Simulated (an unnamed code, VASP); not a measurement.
MgTe2 in VASP and in the unnamed code

```xyz
3
Lattice="4.6869 -0.0937 0.0000 -0.0937 4.6869 0.0000 0.0000 0.0000 4.1728" Properties=species:S:1:pos:R:3 pbc="T T T"
Mg    2.2966    2.2966    2.0864
Te   -0.0469    2.3435    0.0000
Te    2.3435   -0.0469    0.0000
```

Change from the starting cell: strain = -0.04.

Alike in both runs: task single point; functional PBE; k mesh 6 × 6 × 7; occupations fermi-dirac, width 0.05 eV; no spin polarisation.

|  | VASP | unnamed code |
| --- | --- | --- |
| version | VASP 6.6.1 | unnamed code |
| potentials or method | VASP PAW PBE potentials, release 64 (Mg, Te) | unnamed-code PAW |
| plane-wave cutoff (eV) | 520 | 420 |
| valence electrons in the cell | 14 | 42 |

The unnamed code gave:

```
gap on the k mesh at the Fermi level (eV)       : none
pressure (GPa)                                  : 0.0
largest component of the traceless stress (GPa) : 0.22
```

Estimate VASP's values.

gap on the k mesh at the Fermi level (eV): none; pressure (GPa): 0.0; largest component of the traceless stress (GPa): 0.24.

A gap of «none» marks a metal or a gap that the smearing closes. The two sets of potentials don't hold the same shells in valence.

The runs have no spin-orbit coupling, so splittings on Te are missing.

Time and hardware:

- unnamed code: 3.1 s of wall time on 2 threads of an Arm Neoverse V2, started by `dft run input.yaml --threads 2 --pin off --max-ram 5632MiB --backend cpu --events-out ev --progress --plain --runs-dir out`.

Each time is that of a single run on a host shared with other jobs, which can slow it. A time includes anything else that the run computed. The unnamed code was a development build.
